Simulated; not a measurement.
# Ta3TiSi8: stable or not

It was reached by relaxing an invented guess, and it needn't be the stable form of this composition.

All numbers below come from DFT PBE, scalar-relativistic, plane waves, PAW. The final run on the 12-atom cell used 420 eV, a Γ-centred 8×8×6 mesh, 0.10 eV smearing and no spin polarisation.

```yaml
crystal:
  lattice:
    - [4.83371, 0.00000, 0.00000]
    - [1.19450, 4.81481, 0.00000]
    - [1.25800, 1.20580, 7.51004]
  atoms:
    - { symbol: Ti, position: [0.75085, 0.75049, 0.25043] }
    - { symbol: Ta, position: [0.87377, 0.87548, 0.62518] }
    - { symbol: Ta, position: [0.37590, 0.37466, 0.12475] }
    - { symbol: Ta, position: [0.24905, 0.24954, 0.74943] }
    - { symbol: Si, position: [0.39827, 0.69966, 0.79923] }
    - { symbol: Si, position: [0.88487, 0.20582, 0.29506] }
    - { symbol: Si, position: [0.85624, 0.54876, 0.95566] }
    - { symbol: Si, position: [0.36143, 0.04524, 0.45011] }
    - { symbol: Si, position: [0.72989, 0.42560, 0.57348] }
    - { symbol: Si, position: [0.22691, 0.92248, 0.07870] }
    - { symbol: Si, position: [0.77161, 0.07330, 0.92639] }
    - { symbol: Si, position: [0.27121, 0.57897, 0.42157] }
```

Energies over the elements count from the elements' standard structures at the same level, with no fitted energy shifts.

**Question.** These tests were run: energy against the elements; phonons at Γ. What do they show?

**Answer.**

| test | result |
| --- | --- |
| energy against the elements | −0.48 eV/atom |
| phonons at Γ | lowest optical mode 119 cm⁻¹ |

It fails none of these tests. Whether a mixture of other phases lies lower isn't tested here. Phonons away from Γ weren't computed.

These runs have no spin–orbit coupling, which can matter for Ta. The run for the phonons used an 8×8×6 k mesh and Fermi–Dirac smearing of 0.15 eV.

Wall time of the runs, where recorded: PBE single point (2 runs, 12 atoms), 3 to 14 s each; PBE cell relaxation (2 runs, 12 atoms), 27 s to 4.7 min each; PBE phonon run, 33 min. They ran on 4 threads of Arm Neoverse V2. Launch command: `dft run input.yaml --threads 4 --pin off --max-ram 8192MiB --backend cpu --events-out ev --progress --plain --runs-dir out`. This isn't a like-for-like benchmark. The hosts were shared with other jobs. The program was a development build.
